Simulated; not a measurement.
Input and output of a single-point calculation on SnS (rocksalt) (r2SCAN+SOC). The cell was relaxed with r2SCAN and then strained (epitaxial -2.0 % in the xy plane, free normal strain +0.44 %), with the atoms relaxed again with r2SCAN; k points keep the names of the unstrained zone.

```yaml
crystal:
  lattice:
    - [0.0, 2.8454939159, 2.916485757]
    - [2.8454939159, 0.0, 2.916485757]
    - [2.8454939159, 2.8454939159, 0.0]
  atoms:
    - { symbol: Sn, position: [0.0, 0.0, 0.0] }
    - { symbol: S, position: [0.5, 0.5, 0.5] }
kpoints:
  mp_grid: { grid: [8, 8, 8] }
  band_path:
    path:
      - [0.0, 0.0, 0.0]
      - [0.5, 0.0, 0.5]
      - [0.625, 0.25, 0.625]
      - [0.375, 0.375, 0.75]
      - [0.5, 0.5, 0.5]
      - [0.5, 0.25, 0.75]
      - [0.5, 0.475, 0.525]
      - [-0.063802, -0.06311, 0.476074]
      - [-0.058919, 0.005046, 0.457438]
    npoints: 1
hamiltonian:
  xc: r2scan
scf:
  occupations: { method: fermi_dirac, width: 0.02 }
  n_extra_bands: 8
magnetization:
  noncollinear: true
  spin_orbit: true
output:
  forces: true
  stress: true
  eigenvalues: true
```

The output follows, shortened, with numbered blanks.
```
scf.n_extra_bands = 8 over 20 filled bands (N_el = 20.0): the run solves 28 bands
Functional definition: r2SCAN
Crystal: 2 atoms, lattice volume = 47.229 Å³
[1]
[2]
SCF 1 converged in 7 iterations: F = -6934.703378 eV  dr2 = 3.14e-9
SCF converged after 7 iterations
Free energy (F): -6934.703378 eV
[3]
--- Per-component energies (eV) ---
  E_band       = -104.592040
  E_kinetic    = 291.740595
  E_local      = -1031.967688
  E_nonlocal   = -4.844458
  E_hartree    = 595.710070
  E_xc         = -468.196098
  E_vxc        = -200.478666
  E_paw        = -4753.622004
  E_vpaw       = -361.473592
  E_vtau       = 11.010267
  E_ewald      = -1564.160144
  E_core_change = 0.636348
--- Forces (eV/Å), atoms counted from 1 ---
  atom   1  Sn      0.00000      0.00000      0.00000
  atom   2  S       0.00000      0.00000      0.00000
--- Stress (GPa, compression-positive) ---
        3.424475       0.000000       0.000000
        0.000000       3.424475       0.000000
        0.000000       0.000000      -0.060157
  P = ⅓ Tr σ = 2.2629 GPa (22.629 kbar)
--- Band table (eV; the first three rows and the last of 59) ---
[4]
```

The rows of the band table are 0: (0, 0, 0) = Γ, 1: (0, 0, 1/8), 2: (0, 0, 1/4), 58: (-1/2, -1/2, 0) = X.

Q: What stood in the gaps? They hold the Fermi energy and the band table, the symmetry found, cutoff and plane waves at Γ.

A:
```
[1]
Basis set: ecut = 500 eV, 1227 PW (Γ)
[2]
Symmetry: 16 space group operations + 16 with time reversal
Magnetic group: BNS 139.532 (UNI 1192)
[3]
Fermi energy:    9.532139 eV
[4]
  k-point 0: bands = […, 4.4209, 4.4209, 5.9542, 5.9542, 6.0850, 6.0850, 6.2753, 6.2753, 13.6721, 13.6721, 14.5115, 14.5115, 14.8095, 14.8095, …]
  k-point 1: bands = […, 3.4317, 3.4317, 6.0427, 6.0427, 6.2071, 6.2071, 6.9744, 6.9744, 12.7443, 12.7443, 13.3809, 13.3809, 13.6421, 13.6421, …]
  k-point 2: bands = […, 1.9795, 1.9795, 6.1475, 6.1475, 6.2528, 6.2528, 8.0609, 8.0609, 11.3997, 11.3997, 11.9318, 11.9318, 12.2012, 12.2012, …]
  k-point 58: bands = […, 2.7118, 2.7118, 3.2101, 3.2101, 4.6114, 4.6114, 4.7435, 4.7435, 12.2986, 12.2986, 14.7802, 14.7802, 15.1663, 15.1663, …]
```
The trailing digits, and the zero of the energies, depend on the potentials and thresholds.

r2SCAN+SOC shows no clear gap: PBE's bands cross or nearly cross beside k = (-0.059, 0.005, 0.457), and the 0.20 eV read at that one point says little, since a crossing moves with the functional. The mean pressure at these positions is +2.26 GPa, compression counted positive.

It took 9.6 s on 1 × NVIDIA H100 80GB HBM3 with 2 threads of AMD EPYC 7R13 Processor (Zen 3) (shared host), load about 3.3 per core; peak host memory 1.3 GiB.

(Calculated; non-magnetic; the phase may be known or hypothetical.)

Small gaps with spin-orbit coupling can be splittings of inverted bands, not the fundamental gap; semilocal functionals often invert bands that the real crystal keeps in order.
